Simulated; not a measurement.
# LuP: pressure up to the limit of the methods

One table from this session's results is given with a row withheld; the runs are named, their logs left out.

Program: an electronic-structure code. Level of theory: DFT, PBE, PAW with the program's default frozen-core files, scalar-relativistic. These are calculated values, not measurements.

## The system as given

The structure is cubic, space group Fm-3m (No. 225). Conventional cell: a = 5.291 Å, b = 5.291 Å, c = 5.291 Å, α = 90.00°, β = 90.00°, γ = 90.00°. Around Lu (site symmetry m-3m) lie 6 P at 2.65 Å. P (site symmetry m-3m) has 6 Lu at 2.65 Å in its first shell of neighbours.

Structure file:

```
Lu P
1.0
     0.00000    2.64535    2.64535
     2.64535    0.00000    2.64535
     2.64535    2.64535    0.00000
Lu P
1 1
Direct
  0.00000 0.00000 0.00000
  0.50000 0.50000 0.50000
```

Whether this phase is the stable one at these pressures isn't tested.

Atoms are numbered in the order of the input: Lu1, P2.

Set-up of the first run:

File input.yaml:

```yaml
crystal:
  lattice:
    - [0.0, 2.6453509159, 2.6453509159]
    - [2.6453509159, 0.0, 2.6453509159]
    - [2.6453509159, 2.6453509159, 0.0]
  atoms:
    - { symbol: Lu, position: [0.0, 0.0, 0.0] }
    - { symbol: P, position: [0.5, 0.5, 0.5] }
kpoints:
  mp_grid: { grid: [14, 14, 14] }
scf:
  occupations: { method: fermi_dirac, width: 0.1 }
hamiltonian:
  xc: pbe
  pseudopotentials: { kind: paw }
output:
  forces: true
  stress: true
relax:
  f_tol: 0.005
  max_steps: 40
  cell: {}
```

Launch:

```console
$ dft run input.yaml --threads 1 --pin off --max-ram 2048MiB --backend cpu --events-out ev --progress --plain --runs-dir out
```

Steps of the session up to this table: Cell relaxed at zero pressure, PAW; Volume scaled by 1, PAW; Volume scaled by 0.95, PAW; Volume scaled by 0.85, PAW; Volume scaled by 0.75, PAW; Volume scaled by 0.65, PAW; Volume scaled by 0.55, PAW; Volume scaled by 0.45, PAW; Volume scaled by 0.4, PAW.

One table of the session follows, with a row left open; its other results are not shown here.

```
method  volume over the first  volume (Å³/atom)  pressure (GPa)
   PAW                      1            21.083            0.00
   PAW                   0.95            20.029            4.96
   PAW                   0.85            17.921           19.25
   PAW                   0.75                 ?               ?
   PAW                   0.65            13.704           82.31
   PAW                   0.55            11.596          154.01
   PAW                   0.45             9.487          298.53
   PAW                    0.4             8.433          429.05
```

**Question.** Estimate the row for PAW, 0.75.

As computed: volume (Å³/atom): 15.812; pressure (GPa): 42.65. In the column «volume (Å³/atom)» it lies between PAW, 0.65 (13.704) and PAW, 0.85 (17.921).

Caveats from the session: At pressures up to 429 GPa the PAW spheres may overlap and frozen cores may not hold, so those PAW values are rough without an all-electron check.

Run times: 9 timed runs behind this (inputs of 2 atoms) took 1.4 to 10 s of wall time each (median 2 s), on one thread of AMD EPYC 9R45 (Zen 5). The hosts were shared with other jobs. The program was a development build.
